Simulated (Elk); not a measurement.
Band table of Os (bcc type), speed of light × 1.3

```
CELL_PARAMETERS angstrom
-1.52835 1.52835 1.52835
1.52835 -1.52835 1.52835
1.52835 1.52835 -1.52835
ATOMIC_POSITIONS crystal
Os 0.00000 0.00000 0.00000
```

This is a prototype cell at a chosen volume, and whether it is the ground state is a separate question.

All numbers are PBE results (scalar-relativistic) from Elk 11.2.3 (with local patches), with a Γ-centred 18×18×18 k mesh, Fermi–Dirac smearing of 0.082 eV, R·Kmax = 7.5, lmax = 8, sphere radii Os 2.38 bohr, no spin polarisation. Methods: all-electron APW+lo with Dirac cores.

This run: bcc, speed of light scaled by 1.3.

The speed of light is scaled for the sake of the experiment; factors under 1 make relativity stronger than in nature.

Spin–orbit coupling is left out of the bands (the Dirac cores keep it), which matters for the heavy atoms. Elk's basis wasn't converged run by run.

Path points, in fractions of the reciprocal vectors: Γ (0.000, 0.000, 0.000), H (0.500, -0.500, 0.500), N (0.000, 0.000, 0.500), P (0.250, 0.250, 0.250). The distance column jumps between branches of the path. Levels in eV from the Fermi level; bands 12 to 17, counted from the lowest band of the run. The gap is zero.

```
# k(1/Å) point b12 b13 b14 b15 b16 b17
0.000 Γ -9.63 -3.44 -3.44 -3.44 -0.12 -0.12
0.294 - -9.14 -3.43 -3.43 -3.22 -0.69 0.10
0.587 - -7.86 -3.34 -3.34 -2.59 -2.10 0.63
0.881 - -6.30 -3.76 -2.93 -2.93 -1.59 1.28
1.175 - -5.54 -5.28 -2.00 -2.00 -0.34 2.32
1.468 - -6.47 -6.12 -0.53 -0.53 0.99 4.43
1.762 - -7.21 -7.06 1.30 1.30 2.02 7.05
2.056 H -7.46 -7.46 2.43 2.43 2.43 8.50
2.346 - -7.18 -7.09 0.95 1.21 2.50 8.29
2.637 - -6.56 -6.02 -1.55 -0.86 2.70 7.45
2.928 - -6.43 -4.31 -3.67 -1.69 2.96 5.68
3.218 - -7.11 -5.05 -2.09 -0.83 3.18 3.20
3.509 N -7.48 -5.53 -0.13 0.45 0.56 3.27
3.800 - -7.32 -5.36 -1.10 -0.02 0.42 2.25
4.090 - -7.21 -4.89 -2.96 -0.51 0.17 0.22
4.381 - -8.01 -4.25 -3.57 -1.68 -0.76 -0.01
4.672 - -9.16 -3.66 -3.46 -2.97 -0.44 -0.09
4.963 Γ -9.63 -3.44 -3.44 -3.44 -0.12 -0.12
5.259 - -9.14 -3.62 -3.62 -2.87 -0.27 -0.27
5.556 - -7.88 -4.18 -4.18 -1.16 -0.35 -0.35
5.853 - -6.28 -4.83 -4.83 -0.11 -0.11 1.61
6.149 - -5.15 -5.15 -4.79 0.26 0.26 5.00
6.446 - -5.02 -5.02 -4.03 0.58 0.58 7.90
6.743 P -4.56 -4.56 -4.56 0.69 0.69 7.89
7.039 - -5.63 -4.12 -4.12 0.56 0.56 8.22
7.336 - -5.94 -4.18 -4.18 0.38 0.38 8.72
7.633 - -5.03 -5.03 -4.93 0.59 0.59 9.17
7.929 - -6.21 -6.21 -2.61 1.24 1.24 9.46
8.226 - -7.12 -7.12 0.48 2.03 2.03 8.99
8.523 H -7.46 -7.46 2.43 2.43 2.43 8.50
10.303 P -4.56 -4.56 -4.56 0.69 0.69 7.89
10.560 - -5.17 -5.09 -3.60 0.53 0.66 8.26
10.817 - -6.19 -5.45 -2.25 0.23 0.62 6.82
11.074 - -7.12 -5.52 -0.65 -0.03 0.57 4.57
11.331 N -7.48 -5.53 -0.13 0.45 0.56 3.27
```

Time and hardware: the Elk run behind this took 38 s (wall time) on one thread of Arm Neoverse V1. The command was `OMP_NUM_THREADS=1 elk`. The host was shared with other jobs.
